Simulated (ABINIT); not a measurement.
Crystal: CrTe.

```
Cr Te
1.0
     3.59269    0.00000    0.00000
     0.00000    3.59269    0.00000
     0.00000    0.00000    3.59269
Cr Te
1 1
Cartesian
  0.0000 0.0000 0.0000
  1.7963 1.7963 1.7963
```

The cell was built by a generator and needn't be a form met in nature.

| Property | Result |
| --- | --- |
| Program | ABINIT 10.8.3 (patched build) |
| Task | relaxation of cell and atoms |
| Functional | PBE |
| Potentials or basis | JTH PAW PBE v2.0 |
| Cutoff | 626 eV |
| k mesh | 7 × 7 × 7 |
| Occupations | fermi-dirac, width 0.05 eV |
| Spin | collinear spin, ferromagnetic start |
| Starting moments | [3.0, 0.0] μB |

At the start: pressure -3.1 GPa; volume 23.19 Å³/atom.

**Question.** How do energy, volume and symmetry change on relaxing?

**Answer.** Over 5 steps the energy falls by 12.2 meV/atom and the volume is 21.99 Å³/atom (-5.2 %); space group Pm-3m (No. 221, to 0.05 Å); moment 3.86 μB per cell.

Step by step:
```
step  energy change (eV)  largest force (eV/Å)  pressure (GPa)  volume (Å³)
   1              0.0000                0.0000           -3.07        46.37
   2             -0.0077                0.0000           -2.61        45.94
   3             -0.0240                0.0000            0.49        43.67
   4             -0.0244                0.0000           -0.05        44.01
   5             -0.0245                0.0000            0.00        43.98
```

Final structure:
```
CELL_PARAMETERS angstrom
3.52971 0.00000 0.00000
0.00000 3.52971 0.00000
0.00000 0.00000 3.52971
ATOMIC_POSITIONS crystal
Cr 0.00000 0.00000 0.00000
Te 0.50000 0.50000 0.50000
```

Caveat: a cell with one magnetic atom can't hold antiferromagnetic order, which such compounds often take.

Time and hardware: the PBE cell relaxation behind this (2 atoms in its input) took 5.7 min (wall time) on one thread of Arm Neoverse V1. Command: `abinit run.abi > log 2>&1`. The host was shared with other jobs.
